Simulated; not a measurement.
# Be2TeSe2: computed properties

The calculation used an electronic-structure code, DFT PBE, scalar-relativistic, plane waves, PAW.

Cutoff 420 eV; k points 12×12×4 on the computed 5-atom cell (Γ-centred); Gaussian smearing, width 0.10 eV; no spin polarisation.

The structure is relaxed at this level of theory with its symmetry kept, and needn't be the ground state of this composition.

Space group P-3m1 (No. 164), trigonal, a = 3.540 Å, c = 12.299 Å. Be is surrounded by 4 Se at 2.20–2.31 Å and 3 Be at 2.53 Å; around Te lie 6 Te at 3.54 Å; Se is surrounded by 4 Be at 2.20–2.31 Å.

| Property | Result |
| --- | --- |
| Volume per atom | 26.70 Å³ |
| Formation energy from the elements' standard states (uncorrected) | -0.407 eV/atom |
| Kohn–Sham band gap | none (metal) |
| Density of states at the Fermi level | 3.8 states/eV per cell |
| Orbital (Löwdin) character within 0.5 eV of the Fermi level | Te 5p 83 %, Se 4p 14 % |
| Bader charge by site (e) | Be (2 in the cell) 1.58, Te (1 in the cell) -0.02, Se (2 in the cell) -1.57 |

Spin-orbit coupling is left out, which matters for the bands of heavy elements. The cell holds layers, chains or molecules and no dispersion correction was added, so their binding is poorly described.

The cell was found from a structure generator's guess, not taken from experiment. Löwdin shares on free-atom orbitals overweight diffuse shells.

Wall-clock times with 5 atoms in the input, where recorded: PBE single point, 67 s; PBE cell relaxation, 72 s. They ran on one thread of Intel Xeon 6975P-C (Granite Rapids). Launch command: `dft run input.yaml --threads 1 --pin off --max-ram 2560MiB --backend cpu --events-out ev --progress --plain --runs-dir out`. Each time covers all that its run computed. The hosts were shared with other jobs. The program was a development build.
